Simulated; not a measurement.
# TiO (P-6m2): single point with PBEsol

Aim: the single point of TiO with PBEsol.

Everything below comes from runs of the program. Logs are shortened: lines on timing, memory, paths and dates and some standing lists are left out, and cuts for length are marked.

## (1) The cell of the first run

Symmetry: P-6m2, No. 187, hexagonal system. Conventional cell: a = 3.009 Å, b = 3.009 Å, c = 2.937 Å, α = 90.00°, β = 90.00°, γ = 120.00°. Around Ti (site symmetry -6m2) lie 6 O at 2.27 Å. O (site symmetry -6m2) has 6 Ti at 2.27 Å as nearest neighbours.

The cell comes from a database or a generator and needn't be the stable form of this composition.

## (2) Single point, PBEsol, collinear spin, antiferromagnetic start (another cell of the same crystal, with 4 atoms)

input.yaml reads:

```yaml
crystal:
  lattice:
    - [3.00943415, 0.0, 0.0]
    - [-1.50471708, 2.60624643, 0.0]
    - [0.0, 0.0, 5.87411726]
  atoms:
    - { symbol: Ti, position: [0.0, 0.0, 0.0], spin: 1.0 }
    - { symbol: Ti, position: [0.0, 0.0, 0.5], spin: -1.0 }
    - { symbol: O, position: [0.6666666667, 0.3333333333, 0.25] }
    - { symbol: O, position: [0.6666666667, 0.3333333333, 0.75] }
hamiltonian:
  xc: pbesol
  pseudopotentials: { kind: paw }
magnetization:
  spin_polarized: true
kpoints:
  mp_grid: { grid: [7, 7, 3] }
scf:
  occupations: { method: gaussian, width: 0.05 }
output:
  forces: true
  stress: true
  eigenvalues: true
```

Potentials or basis: built-in PAW.

Launch:

```sh
$ dft run input.yaml --threads 2 --pin off --max-ram 5632MiB --backend cpu --events-out ev --progress --plain --runs-dir out
```

Output:

```text
Warning: RAYON_NUM_THREADS=2 ignored (pool sized by the plan → 2); use --threads N
Engine: dft, aarch64-unknown-linux-gnu
Pseudopotentials: kind: paw
Pseudopotential: Ti, paw, valence charge 12, recommended cutoff 420 eV (normal), Ti.paw
Pseudopotential: O, paw, valence charge 6, recommended cutoff 420 eV (normal), O.paw
Functional definition: PBEsol
  exchange = pbesol_x
  correlation = pbesol_c
Crystal: 4 atoms, lattice volume = 46.073 Å³
Basis set: ecut = 420 eV, 859 PW (Γ), exchange–correlation on 48×48×80 points (8 copies of the dense FFT grid, shifted against one another)
Bands: 23, of which v1, the nominal top of the filled ones, is band 18 counted from 1 (17 counted from 0)
Symmetry: 12 space group operations
Space group: P-6m2 (ITA 187), of the structure as read, at distance tolerance 3.6e-5 Å
Magnetic group: BNS 187.214 (UNI 1444), of the structure as read, at distance tolerance 3.6e-5 Å
k-points: 16 of 147 (time reversal used)
Non-local potential: Ti, projectors of the file, l = 0: 3, l = 1: 2, l = 2: 3, l = 3: 1
Non-local potential: O, projectors of the file, l = 0: 2, l = 1: 2, l = 2: 1
PAW form: soft (Blöchl's): semilocal exchange-correlation on the pseudo side does not see the compensation charge
PAW frozen core: Ti, regenerated for the run's functional, and the local potential with it (the file was generated under x = pbe(κ = 0.804, μ = 0.2195149727645171), c = pbe(β = 0.06672455060314922))
PAW frozen core: O, regenerated for the run's functional, and the local potential with it (the file was generated under x = pbe(κ = 0.804, μ = 0.2195149727645171), c = pbe(β = 0.06672455060314922))
PAW one-centre angular grid: Ti, 590 points (default); XC on 64 Gauss nodes
PAW one-centre angular grid: O, 110 points (default); XC on 64 Gauss nodes
Initial density: superposition of atomic densities (chi_scale 0.1, normalization cell, long waves kept (reshape's long-wave potential 0.00 eV rms))
Starting moments: Σ|m| = 2 μB on 2 of 4 sites
Starting magnetic order: antiferromagnet; a translation exchanges its spin sublattices: spin-degenerate at every k-point
Initial wavefunctions: pseudopotential atomic-orbital guess
Functional: x = pbesol(κ = 0.804, μ = 0.12345679012345678), c = pbesol(β = 0.046)
SCF iter   1: F=—  HF=-6073.555726 eV  |F-HF|=—  |Δ(HF+E_count)|=         —  Δρ=7.97e-2 (↑7.97e-2 ↓7.97e-2)  dr2=7.44e0  dr2_m=8.70e-1  M=0.000 μB ∫|m|=0.104 μB  β_m=0.30  ethr=3.10e-3  ⟨swp⟩=4.5  Hψ=1314  notcnv=0
Mixer restart at iter 1: flushing history
preconditioner: auto → none  [insulator: Δε(μ)=0.078 eV  Ē_g=8.772 eV  σ=0.050 eV  W_gap=0.71  n_scr=10 (ndim 8)  ℏωp=24.5 eV  f_vac=0.000  D(μ)=0.36/eV (n_scr^D=2)  ε∞_Penn≈8.8]
SCF iter   2: F=—  HF=-6074.097241 eV  |F-HF|=—  |Δ(HF+E_count)|=   5.42e-1  Δρ=3.98e-2 (↑3.98e-2 ↓3.98e-2)  dr2=9.77e-1  dr2_m=3.97e-1  M=0.000 μB ∫|m|=0.158 μB  β_m=0.28  ethr=3.10e-3  ⟨swp⟩=3.1  Hψ=849  notcnv=0  defer=14
SCF iter   3: F=—  HF=-6073.763551 eV  |F-HF|=—  |Δ(HF+E_count)|=   3.34e-1  Δρ=2.70e-2 (↑2.70e-2 ↓2.70e-2)  dr2=1.06e-1  dr2_m=2.50e-1  M=0.000 μB ∫|m|=0.131 μB  β_m=0.56  ethr=2.71e-3  ⟨swp⟩=2.6  Hψ=674  notcnv=0  defer=14
SCF iter   4: F=—  HF=-6073.780780 eV  |F-HF|=—  |Δ(HF+E_count)|=   1.72e-2  Δρ=4.88e-3 (↑4.88e-3 ↓4.88e-3)  dr2=2.44e-2  dr2_m=5.13e-3  M=0.000 μB ∫|m|=0.030 μB  β_m=0.61  ethr=2.93e-4  ⟨swp⟩=3.4  Hψ=666  notcnv=0  defer=14
SCF iter   5: F=—  HF=-6073.780602 eV  |F-HF|=—  |Δ(HF+E_count)|=   1.78e-4  Δρ=7.41e-4 (↑7.41e-4 ↓7.41e-4)  dr2=2.23e-4  dr2_m=1.48e-4  M=0.000 μB ∫|m|=0.009 μB  β_m=0.66  ethr=6.78e-5  ⟨swp⟩=2.1  Hψ=586  notcnv=0  defer=14
SCF iter   6: F=—  HF=-6073.780676 eV  |F-HF|=—  |Δ(HF+E_count)|=   7.37e-5  Δρ=3.03e-4 (↑3.03e-4 ↓3.03e-4)  dr2=6.24e-5  dr2_m=1.52e-5  M=0.000 μB ∫|m|=0.004 μB  β_m=0.65  ethr=6.20e-7  ⟨swp⟩=2.0  Hψ=708  notcnv=0  defer=14
SCF iter   7: F=—  HF=-6073.780658 eV  |F-HF|=—  |Δ(HF+E_count)|=   1.81e-5  Δρ=6.49e-5 (↑6.49e-5 ↓6.49e-5)  dr2=2.12e-6  dr2_m=1.08e-6  M=0.000 μB ∫|m|=0.001 μB  β_m=0.76  ethr=1.73e-7  ⟨swp⟩=2.0  Hψ=625  notcnv=0  defer=14
SCF iter   8: F=—  HF=-6073.780659 eV  |F-HF|=—  |Δ(HF+E_count)|=   1.83e-6  Δρ=1.45e-5 (↑1.45e-5 ↓1.45e-5)  dr2=2.27e-8  dr2_m=8.15e-8  M=0.000 μB ∫|m|=0.000 μB  β_m=0.88  ethr=5.90e-9  ⟨swp⟩=2.0  Hψ=529  notcnv=0  defer=14
SCF iter   9: F=—  HF=-6073.780659 eV  |F-HF|=—  |Δ(HF+E_count)|=   1.46e-7  Δρ=4.90e-6 (↑4.90e-6 ↓4.90e-6)  dr2=2.66e-8  dr2_m=5.51e-9  M=0.000 μB ∫|m|=0.000 μB  β_m=0.94  ethr=6.30e-11  ⟨swp⟩=2.6  Hψ=670  notcnv=0  defer=14
SCF iter  10: F=—  HF=-6073.780659 eV  |F-HF|=—  |Δ(HF+E_count)|=  4.72e-10  Δρ=3.25e-7 (↑3.25e-7 ↓3.25e-7)  dr2=4.12e-11  dr2_m=3.20e-11  M=0.000 μB ∫|m|=0.000 μB  β_m=0.97  ethr=6.30e-11  ⟨swp⟩=2.2  Hψ=533  notcnv=0  defer=14
SCF iter  11: F=-6073.780659 eV  HF=-6073.780659 eV  |F-HF|=6.37e-12  |Δ(HF+E_count)|=  2.27e-11  Δρ=9.13e-8 (↑9.13e-8 ↓9.13e-8)  dr2=7.70e-12  dr2_m=8.21e-13  M=0.000 μB ∫|m|=0.000 μB  ethr=1.00e-12  ⟨swp⟩=5.5  Hψ=1268  notcnv=0
SCF 1 converged in 11 iterations: F = -6073.780659 eV  dr2 = 7.70e-12
WARN: the starting moments were not kept: the SCF closed with an absolute magnetisation of 7.6e-7 μB, where they sum to 2 μB in size (2 sites). That is at most 0.1 of that sum. Measured as dr2_m measures the in/out step, that magnetisation stands 9.2e-14 eV from none, at or under the dr2_threshold of 1.0e-7 eV: it is no larger than a step whose dr2_m would equal this threshold. The system may hold no moment; this SCF shows only that its start led to no more than that. To try another start: raise the starting moments (crystal.atoms[].spin, magnetization.per_species, magnetization.initial_magnetization, or on a non-collinear deck that types none of these the spinor_matrix: blocks that start its atoms; where the total moment is fixed, keep their sum and leave initial_magnetization as it is; typed ones take the place of any that the run laid by itself, positive ones on a crystal's lanthanoids without a Hubbard term where scf.initial_density.shell_occupations: [] is typed) or, if the notice of its spin-set hold's release reads "site moments contracting" or "site moments show no strong build", lengthen the hold (scf.mixing.spin_hold: { on: { confirm: 4 } }). Each may lead to a state that holds a moment. A second SCF, from the converged charge density, with the starting moments and any scf.initial_density.shell_occupations laid on it anew, would have followed, and was not run: the deck does not ask for one (magnetization.retry_lost_moments is false, the default). To let it run, set magnetization.retry_lost_moments: true and run the deck again, where that key's refused combinations let it; where memory then withholds it, that run's warning says so.
SCF converged after 11 iterations
Magnetization: 0.0000 μB (18.0000 up, 18.0000 down)
Absolute magnetization: 0.0000 μB (∫|ρ↑−ρ↓|, with the PAW one-centre terms)
Spin contamination: 0.0000 ħ² per cell (⟨S²⟩ above its minimum at these occupations)
Per-site moments (μB) at R_I (Å): [(-9.753362063754104e-8, 0.938424020911005), (9.753362063754106e-8, 0.938424020911005), (-2.0400015485611032e-24, 0.938424020911005), (4.1340475928907293e-23, 0.938424020911005)]
Free energy (F): -6073.780659 eV
Harris-Foulkes:  -6073.780659 eV  (|F-HF|=6.37e-12)
Internal energy: -6073.779890 eV  (E = F + TS)
E sigma→0 (E₀):  -6073.780275 eV
Entropy (-TS):   -0.000769 eV (-0.192 meV/atom)
Fermi energy:    13.827557 eV
--- Per-component energies (eV) ---
  E_band       = -301.344584
  E_kinetic    = 885.000286
  E_local      = -2070.077348  (includes V_loc(G=0)·N_el)
  E_nonlocal   = 114.922607
  E_hartree    = 803.180052
  E_xc         = -337.312802
  E_vxc        = -427.756817  (∫ρ·V_xc dr)
  E_paw        = -2347.956983  (= ΣΔE_a)
  E_vpaw       = -409.798542  (= ΣTr[D̂ρ^β])
  E_aug_tail   = 0.005139  (compensation charges beyond the density's cutoff)
  E_ewald      = -3121.890186
  E_core_change = 0.349344  (= ΣΔE_core)
  E_smearing   = -0.000769  (= −TS)
  E_closure    = 0.000000  (closes the sum)
  Σ components = -6073.780659   (vs F -6073.780659, Δ=0.00e0)
--- Forces (eV/Å), atoms counted from 1 ---
  atom   1  Ti    -0.00000000     0.00000000     0.00000000
  atom   2  Ti    -0.00000000     0.00000000     0.00000000
  atom   3  O     -0.00000000     0.00000000    -0.00000000
  atom   4  O     -0.00000000     0.00000000     0.00000000
  max |Σ_I F_I| component: 2.22e-16 eV/Å
--- Stress (GPa, compression-positive) ---
      -34.342613       0.000000       0.000000
        0.000000     -34.342613       0.000000
        0.000000       0.000000     -30.575234
  P = ⅓ Tr σ = -33.0868 GPa (-330.868 kbar)
--- Band table (eV; the first three rows and the last of 32) ---
  k-point 0 ↑: bands = ["-43.9395", "-43.8981", "-20.6793", "-20.2608", "-20.0185", "-20.0185", "-19.9848", "-19.9848", "-6.9280", "-6.0765", "5.4562", "8.6940", "8.6940", "8.9973", "9.0178", "9.0178", "11.3458", "13.7915", "13.7915", "14.1003", "14.5184", "15.0908", "15.0908"]
  k-point 1 ↑: bands = ["-43.9292", "-43.9085", "-20.5774", "-20.3682", "-20.0101", "-20.0101", "-19.9932", "-19.9932", "-6.7253", "-6.3010", "6.1170", "7.7327", "8.7804", "8.7804", "8.9442", "8.9442", "12.3677", "13.8209", "13.8897", "13.8897", "14.4231", "14.4231", "14.9620"]
  k-point 2 ↑: bands = ["-43.9286", "-43.8878", "-20.6552", "-20.2503", "-20.1035", "-20.0583", "-20.0364", "-20.0012", "-6.7691", "-6.0623", "5.7226", "7.9404", "8.5849", "8.7348", "8.7857", "8.8434", "11.6231", "13.2467", "14.1332", "14.7514", "14.8856", "15.0374", "15.1087"]
  k-point 15 ↓: bands = ["-43.8667", "-43.8478", "-20.4562", "-20.3527", "-20.3120", "-20.2860", "-20.2315", "-20.2037", "-5.9839", "-5.9739", "6.6062", "6.6774", "7.0580", "7.4433", "7.8165", "7.8775", "13.2118", "13.3161", "14.4051", "15.0430", "15.0570", "15.2118", "15.3614"]
```

Wall time 4.4 s (2 threads of Arm Neoverse V1, shared host); peak memory 0.34 GiB.

What came out:

* Free energy: -6073.7807 eV
* Pressure: -33.1 GPa
* Band gap on the k mesh: none (metal or under the smearing width)
* Net moment: 0.00 μB per cell
* Absolute moment: 0.00 μB per cell

Levels at points of the mesh, in eV from the Fermi level:
Spin up:
```tsv
k point	band 16	band 17	band 18	band 19	band 20	band 21
(0.00, 0.00, 0.00)	-4.81	-2.48	-0.04	-0.04	0.27	0.69
```
Spin down:
```csv
k point,band 14,band 15,band 16,band 17,band 18,band 19,band 20,band 21,band 22,band 23
"(0.00, 0.00, 0.00)",-4.83,-4.81,-4.81,-2.48,-0.04,-0.04,0.27,0.69,1.26,1.26
```

Caveat: the pressure on the cell as given is tens of GPa; the pressure holds a Pulay correction of +0.6 GPa for the finite cutoff; semilocal functionals often make such compounds metallic where correlation or magnetic order opens a gap, which also shifts bond lengths; the PAW data sets come from PBE, with cores solved anew for the run's functional, which leaves a small shift of forces and pressure; the starting moments weren't kept.
